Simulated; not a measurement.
Input

```yaml
crystal:
  lattice:
    - [4.3697572047, 0.0, 0.0]
    - [-2.1848786023, 3.7843207477, 0.0]
    - [0.0, 0.0, 2.6932910935]
  atoms:
    - { symbol: Ir, position: [1.0, 0.0, 0.0] }
    - { symbol: Ir, position: [0.3333333333, 0.6666666667, 0.5] }
    - { symbol: Ir, position: [0.6666666667, 0.3333333333, 0.5] }
hamiltonian:
  xc: lda
  pseudopotentials:
    kind: paw
    paw:
      Ir: "pseudopotentials/Ir.paw"
basis:
  ecutwfc: 420
  fft_grid_basis: typed
kpoints:
  mp_grid: { grid: [10, 10, 13], shift: [0, 0, 0] }
magnetization:
  spin_polarized: false
scf:
  occupations: { method: fermi_dirac, width: 0.1 }
  lower_state_search: "off"
output:
  stress: true
```

Terminal output

```
Warning: the record states the generating functional pbe (its physics header spells it `PBE`), which answers neither for hamiltonian.xc's functional nor for the lda family's — results may be inconsistent (PPs are generated against a specific XC)
Engine: dft, aarch64-unknown-linux-gnu
Pseudopotentials: kind: paw
Pseudopotential: Ir, paw, valence charge 17, recommended cutoff 420 eV (normal) 
Functional definition: SPW92
  exchange = slater_x
  correlation = pw_c
Crystal: 3 atoms, lattice volume = 44.538 Å³
Basis set: ecut = 420 eV, 903 PW (Γ)
Bands: 31, of which v1, the nominal top of the filled ones, is band 26 counted from 1 (25 counted from 0)
Symmetry: 24 space group operations
Space group: P6/mmm (ITA 191), of the structure as read, at distance tolerance 3.5e-5 Å
k-points: 98 of 1300
Non-local potential: Ir, projectors of the file, l = 0: 3, l = 1: 2, l = 2: 2, l = 3: 1
PAW form: soft (Blöchl's): semilocal exchange-correlation on the pseudo side does not see the compensation charge
PAW frozen core: Ir, regenerated for the run's functional, and the local potential with it (the file was generated under x = pbe(κ = 0.804, μ = 0.2195149727645171), c = pbe(β = 0.06672455060314922))
PAW one-centre angular grid: Ir, 590 points (default); XC on 64 Gauss nodes
Initial density: superposition of atomic densities (neutral atoms: chi_scale 0, normalization atom), corrected by the library's trained network
Initial wavefunctions: pseudopotential atomic-orbital guess
Functional: x = slater, c = lda
SCF iter   1: F=—  HF=-34989.085906 eV  |F-HF|=—  |Δ(HF+E_count)|=         —  Δρ=1.14e-2  dr2=5.67e-2  ethr=1.77e-3  ⟨swp⟩=5.0  Hψ=10273  notcnv=0
SCF iter   2: F=—  HF=-34989.085718 eV  |F-HF|=—  |Δ(HF+E_count)|=   1.88e-4  Δρ=7.47e-3  dr2=3.57e-2  ethr=1.11e-4  ⟨swp⟩=1.0  Hψ=3822  notcnv=0
SCF iter   3: F=—  HF=-34989.082842 eV  |F-HF|=—  |Δ(HF+E_count)|=   2.88e-3  Δρ=1.14e-3  dr2=5.38e-4  ethr=6.99e-5  ⟨swp⟩=1.0  Hψ=3038  notcnv=0
SCF iter   4: F=—  HF=-34989.082796 eV  |F-HF|=—  |Δ(HF+E_count)|=   4.59e-5  Δρ=4.01e-4  dr2=5.51e-5  ethr=1.05e-6  ⟨swp⟩=2.4  Hψ=4824  notcnv=0
SCF iter   5: F=—  HF=-34989.082774 eV  |F-HF|=—  |Δ(HF+E_count)|=   2.22e-5  Δρ=4.94e-5  dr2=5.90e-7  ethr=1.08e-7  ⟨swp⟩=2.2  Hψ=4606  notcnv=0
SCF iter   6: F=-34989.082774 eV  HF=-34989.082774 eV  |F-HF|=1.09e-8  |Δ(HF+E_count)|=   1.67e-7  Δρ=1.11e-5  dr2=2.54e-8  ethr=1.96e-10  ⟨swp⟩=4.0  Hψ=9969  notcnv=0
SCF 1 converged in 6 iterations: F = -34989.082774 eV  dr2 = 2.54e-8
SCF converged after 6 iterations
Free energy (F): -34989.082774 eV
Harris-Foulkes:  -34989.082774 eV  (|F-HF|=1.09e-8)
Internal energy: -34988.929768 eV  (E = F + TS)
E sigma→0 (E₀):  -34989.006271 eV
Entropy (-TS):   -0.153005 eV (-51.002 meV/atom)
Fermi energy:    23.941832 eV
--- Per-component energies (eV) ---
  E_band       = -331.327360
  E_kinetic    = 1867.687646
  E_local      = -3408.469746  (includes V_loc(G=0)·N_el)
  E_nonlocal   = 240.155828
  E_hartree    = 1290.808826
  E_xc         = -797.644266
  E_vxc        = -897.536371  (∫ρ·V_xc dr)
  E_paw        = -26859.845080  (= ΣΔE_a)
  E_vpaw       = -714.784015  (= ΣTr[D̂ρ^β])
  E_aug_tail   = 0.000159  (compensation charges beyond the density's cutoff)
  E_ewald      = -7322.857941
  E_core_change = 1.234806  (= ΣΔE_core)
  E_smearing   = -0.153005  (= −TS)
  E_closure    = 0.000000  (closes the sum)
  Σ components = -34989.082774   (vs F -34989.082774, Δ=0.00e0)
--- Stress (GPa, compression-positive) ---
      -13.546182      -0.000000      -0.000000
       -0.000000     -13.546182       0.000000
       -0.000000       0.000000     -13.106469
  P = ⅓ Tr σ = -13.3996 GPa (-133.996 kbar)
```

Timing: the run behind this (3 atoms in its input) needed 2.8 s (wall time) on 2 threads (processor not recorded). The program was a development build.
